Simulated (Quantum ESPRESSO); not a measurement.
Crystal: CuO.

```
CELL_PARAMETERS angstrom
3.42205 0.00000 0.00000
0.00000 3.42205 0.00000
0.00000 0.00000 4.26046
ATOMIC_POSITIONS crystal
Cu 0.00000 0.50000 0.00000
Cu 0.50000 0.00000 0.50000
O 0.00000 0.00000 0.25000
O 0.00000 0.00000 0.75000
```

Measurements of this composition are mostly on another form, of space group No. 15.

Below is the output of Quantum ESPRESSO 7.5 for this cell. Logs are shortened: lines on timing, memory, paths and dates and some standing lists are left out, and cuts for length are marked.

```text
This program is part of the open-source Quantum ESPRESSO suite
     for quantum simulation of materials; please cite
[... 9 lines left out ...]
     --------------------
     sticks:   dense  smooth     PW     G-vecs:    dense   smooth      PW
     Sum        1481     749    221                53927    19123    3097

     Using Slab Decomposition

     bravais-lattice index     =            0
     lattice parameter (alat)  =       8.0000  a.u.
     unit-cell volume          =     336.6869 (a.u.)^3
     number of atoms/cell      =            4
     number of atomic types    =            2
     number of electrons       =        50.00
     number of Kohn-Sham states=           34
     kinetic-energy cutoff     =      56.0000  Ry
     charge density cutoff     =     448.0000  Ry
     scf convergence threshold =      8.0E-10
     mixing beta               =       0.5000
     number of iterations used =            8  plain     mixing
     energy convergence thresh.=      1.0E-05
     force convergence thresh. =      4.0E-04
     press convergence thresh. =      3.0E-01
     Exchange-correlation= SLA  PW   PSX  PSC
                           (   1   4  10   8   0   0   0)
     nstep                     =           40

     celldm(1)=   8.000000  celldm(2)=   0.000000  celldm(3)=   0.000000
     celldm(4)=   0.000000  celldm(5)=   0.000000  celldm(6)=   0.000000

     crystal axes: (cart. coord. in units of alat)
               a(1) = (   0.808342   0.000000   0.000000 )
               a(2) = (   0.000000   0.808342   0.000000 )
               a(3) = (   0.000000   0.000000   1.006388 )

     reciprocal axes: (cart. coord. in units 2 pi/alat)
               b(1) = (  1.237100  0.000000  0.000000 )
               b(2) = (  0.000000  1.237100  0.000000 )
               b(3) = (  0.000000  0.000000  0.993652 )

     PseudoPot. # 1 for Cu read from file:
     cu_pbesol_v1.2.uspp.F.UPF
     Pseudo is Ultrasoft + core correction, Zval = 19.0
     Generated by new atomic code, or converted to UPF format
     Using radial grid of  867 points,  6 beta functions with:
                l(1) =   0
                l(2) =   0
                l(3) =   1
                l(4) =   1
                l(5) =   2
                l(6) =   2
[... 61 lines left out ...]
        k(   30) = (   0.5301855   0.5301855   0.3974610), wk =   0.0653061

     Dense  grid:    53927 G-vectors     FFT dimensions: (  45,  45,  60)

     Smooth grid:    19123 G-vectors     FFT dimensions: (  32,  32,  40)

     Check: negative core charge=   -0.000002

     Initial potential from superposition of free atoms

     starting charge      48.0000, renormalised to      50.0000
     Starting wfcs are   34 randomized atomic wfcs

     Self-consistent Calculation

     iteration #  1     ecut=    56.00 Ry     beta= 0.50
     Davidson diagonalization with overlap
     ethr =  1.00E-02,  avg # of iterations =  4.7

     total energy              =    -867.60695151 Ry
     estimated scf accuracy    <       6.46527836 Ry
[... 61 lines left out ...]
     total energy              =    -871.24736880 Ry
     estimated scf accuracy    <       0.00039574 Ry

[... 87 further cycles ...]
     iteration # 14     ecut=    56.00 Ry     beta= 0.50
     Davidson diagonalization with overlap
     ethr =  1.97E-08,  avg # of iterations =  2.0

     total energy              =    -871.36849636 Ry
     estimated scf accuracy    <       0.00000056 Ry
[... 57 lines left out ...]
     iteration # 23     ecut=    56.00 Ry     beta= 0.50
     Davidson diagonalization with overlap
     ethr =  1.74E-13,  avg # of iterations =  1.3

     End of self-consistent calculation

          k = 0.0000 0.0000 0.0000 (  2087 PWs)   bands (ev):

  -101.5227-101.5223 -59.1761 -59.1761 -59.1428 -59.1358 -58.8754 -58.8754
    -9.1018  -7.6562   2.3852   5.2499   5.2499   6.9976   7.2864   7.2864
     7.4888   7.8125   8.2986   8.4643   8.4643   8.4792   8.5768   8.9642
    11.7068  11.7068  12.3951  16.9153  18.3464  24.1502  25.4975  25.4975
    25.7151  27.0062
[... 227 lines left out ...]
  -101.5212-101.5211 -59.1894 -59.1884 -59.1369 -59.1368 -58.8856 -58.8851
    -7.7328  -7.5641   4.5015   4.6062   4.8450   5.1137   5.4321   5.5470
     7.8273   8.0712   8.4928   8.5258   8.8038   8.8387   9.4128   9.4627
    10.2014  10.9404  14.3856  15.5205  21.5776  21.6810  22.1809  22.3783
    25.4420  26.2139

     the Fermi energy is    10.9965 ev

!    total energy              =    -871.36849657 Ry
     estimated scf accuracy    <          1.2E-12 Ry
     smearing contrib. (-TS)   =      -0.00128721 Ry
     internal energy E=F+TS    =    -871.36720936 Ry

     The total energy is F=E-TS. E is the sum of the following terms:
     one-electron contribution =    -647.29361734 Ry
     hartree contribution      =     348.64093536 Ry
     xc contribution           =     -90.99603179 Ry
     ewald contribution        =    -481.71849559 Ry

     convergence has been achieved in  23 iterations

     Forces acting on atoms (cartesian axes, Ry/au):

     atom    1 type  1   force =     0.00000000    0.00000000    0.00000000
     atom    2 type  1   force =     0.00000000    0.00000000    0.00000000
     atom    3 type  2   force =     0.00000000    0.00000000    0.00000000
     atom    4 type  2   force =     0.00000000    0.00000000   -0.00000000

     Total force =     0.000000     Total SCF correction =     0.000000

     Computing stress (Cartesian axis) and pressure

          total   stress  (Ry/bohr**3)                   (kbar)     P=        0.38
  -0.00000488   0.00000000   0.00000000           -0.72        0.00        0.00
   0.00000000  -0.00000488   0.00000000            0.00       -0.72        0.00
   0.00000000   0.00000000   0.00001745            0.00        0.00        2.57

=------------------------------------------------------------------------------=
   JOB DONE.
=------------------------------------------------------------------------------=
```

Question: What input gives this log?

Answer: Relaxation of cell and atoms with PBEsol, no spin polarisation. The files as run (others can give the same):

pw.in
```
&CONTROL
  calculation = 'vc-relax'
  prefix = 'pwscf'
  outdir = './tmp'
  pseudo_dir = './pseudo'
  tprnfor = .true.
  tstress = .true.
  disk_io = 'low'
  nstep = 40
  forc_conv_thr = 0.0004
  etot_conv_thr = 1d-05
/
&SYSTEM
  ibrav = 0
  celldm(1) = 8
  nat = 4
  ntyp = 2
  ecutwfc = 56
  ecutrho = 448
  nbnd = 34
  occupations = 'smearing'
  smearing = 'fd'
  degauss = 0.00367493
/
&ELECTRONS
  conv_thr = 8d-10
  electron_maxstep = 120
  mixing_beta = 0.5
/
&IONS
  ion_dynamics = 'bfgs'
/
&CELL
  cell_dynamics = 'bfgs'
  press = 0
  press_conv_thr = 0.3
/
ATOMIC_SPECIES
Cu    63.5460 cu_pbesol_v1.2.uspp.F.UPF
O     15.9990 o_pbesol_v1.2.uspp.F.UPF
CELL_PARAMETERS alat
  0.8083423897262   0.0000000000000   0.0000000000000
  0.0000000000000   0.8083423897262   0.0000000000000
  0.0000000000000   0.0000000000000   1.0063881702147
ATOMIC_POSITIONS crystal
Cu     0.0000000000    0.5000000000    0.0000000000
Cu     0.5000000000    0.0000000000    0.5000000000
O      0.0000000000    0.0000000000    0.2500000000
O      0.0000000000    0.0000000000    0.7500000000
K_POINTS automatic
7 7 5 0 0 0
```

Potentials or basis: GBRV 1.5 PBEsol.
Command:
```bash
$ OMP_NUM_THREADS=1 pw.x -in pw.in > pw.out
```

Caveat: the run has no spin polarisation.

Run time: the PBEsol cell relaxation behind this (4 atoms in its input) took 7.1 min on one thread of Intel Xeon at 2.7 GHz. The host was shared, so the time is rough.
